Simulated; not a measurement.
Level of theory: DFT PBE, scalar-relativistic, plane waves, PAW. All cells share a 420 eV cutoff and Γ-centred k meshes spaced at most about 0.3 Å⁻¹ (about 0.25 or finer for metals, 2π included). No spin polarisation.

All energies are static (0 K, no zero-point motion).

Problem. Which of these relaxed structures of La3Si2F is the lowest in energy?
1.

```
La Si F
1.0
     4.33551    0.00000    0.00000
    -2.16775    3.75466    0.00000
     0.00000    0.00000    9.74344
La Si F
3 2 1
Direct
  0.66667 0.33333 0.14737
  0.33333 0.66667 0.85263
  0.00000 0.00000 0.50000
  0.66667 0.33333 0.69139
  0.33333 0.66667 0.30861
  0.00000 0.00000 0.00000
```

2.

```
La Si F
1.0
     6.16013    0.00000    0.00000
     0.00000    6.16013    0.00000
     0.00000    0.00000    4.78081
La Si F
3 2 1
Direct
  0.00000 0.50000 0.50000
  0.50000 0.00000 0.50000
  0.50000 0.50000 0.50000
  0.00000 0.00000 0.25004
  0.00000 0.00000 0.74996
  0.50000 0.50000 0.00000
```

Solution. 1. The other, cell 2, lies 0.89 eV/atom higher. Forms: cell 1 P-3m1; cell 2 P4/mmm. Counting La or Si atoms around F (for each partner element, those within 1.25 times its shortest distance or 1.15 times the sum of covalent radii, where it is the nearest in units of that sum or under 1.3): cell 1 has F 6; cell 2 has F 2. Cell 2 holds Si–Si chains (shortest 2.39 Å); in cell 1 the shortest Si–Si distance is 4.34 Å. Both come from invented guesses.

Cells relaxed within their symmetry can be saddle points. Some candidate types were left out of the draw beforehand, so a known form may be missing.
